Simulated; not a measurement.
Method: DFT PBE, scalar-relativistic, plane waves, PAW. All cells share a 420 eV cutoff and Γ-centred k meshes spaced at most about 0.3 Å⁻¹ (about 0.25 or finer for metals, 2π included). No spin polarisation in the final relaxations.

All energies are static (0 K, no zero-point motion).

Two forms of TiGe2 were relaxed alike.

A.

```yaml
crystal:
  lattice:
    - [4.57012, 0.00000, 0.00000]
    - [0.00000, 4.57012, 0.00000]
    - [0.00000, 0.00000, 2.78543]
  atoms:
    - { symbol: Ti, position: [0.00000, 0.00000, 0.00000] }
    - { symbol: Ge, position: [0.00000, 0.50000, 0.50000] }
    - { symbol: Ge, position: [0.50000, 0.00000, 0.50000] }
```

B.

```yaml
crystal:
  lattice:
    - [4.65408, 0.00000, 0.00000]
    - [-2.32704, 4.03055, 0.00000]
    - [0.00000, 0.00000, 2.67986]
  atoms:
    - { symbol: Ti, position: [0.00000, 0.00000, 0.50000] }
    - { symbol: Ge, position: [0.66667, 0.33333, 0.00000] }
    - { symbol: Ge, position: [0.33333, 0.66667, 0.00000] }
```

Question: Which would you expect to be lower, and how large is the difference?

Answer: A is lower, by 136 meV/atom. A has space group P4/mmm (No. 123), 19.4 Å³/atom and no gap on its mesh; B has space group P6/mmm (No. 191), 16.8 Å³/atom and no gap. Counting Ge atoms around Ti (those within 1.25 times the shortest such distance or 1.15 times the sum of covalent radii), A has Ti 8 and B has Ti 12. The lower one is the more open, so pressure narrows the difference. In A, Ti is surrounded by 8 Ge at 2.68 Å and 2 Ti at 2.79 Å; Ge is surrounded by 4 Ti at 2.68 Å, 2 Ge at 2.79 Å and 4 Ge at 3.23 Å. In B, Ti is surrounded by 2 Ti at 2.68 Å and 12 Ge at 3.00 Å; around Ge lie 5 Ge at 2.68–2.69 Å and 6 Ti at 3.00 Å. Both come from invented guesses. A third cell relaxed alike, in P4/mmm, lies 91 meV/atom below the lower of the two. The part of the Crystallography Open Database at hand lists TiGe2 in space group No. 70, which no cell shown has.

Cells relaxed within their symmetry can be saddle points.

Cost: 3 of the runs behind this (PBE cell relaxation; inputs of 3 atoms) took 61 to 72 s of wall time each, on one thread of Arm Neoverse V1. Launch command: `dft run input.yaml --threads 1 --pin off --max-ram 2560MiB --backend cpu --events-out ev --progress --plain --runs-dir out`. The hosts were shared, and the program was a development build.
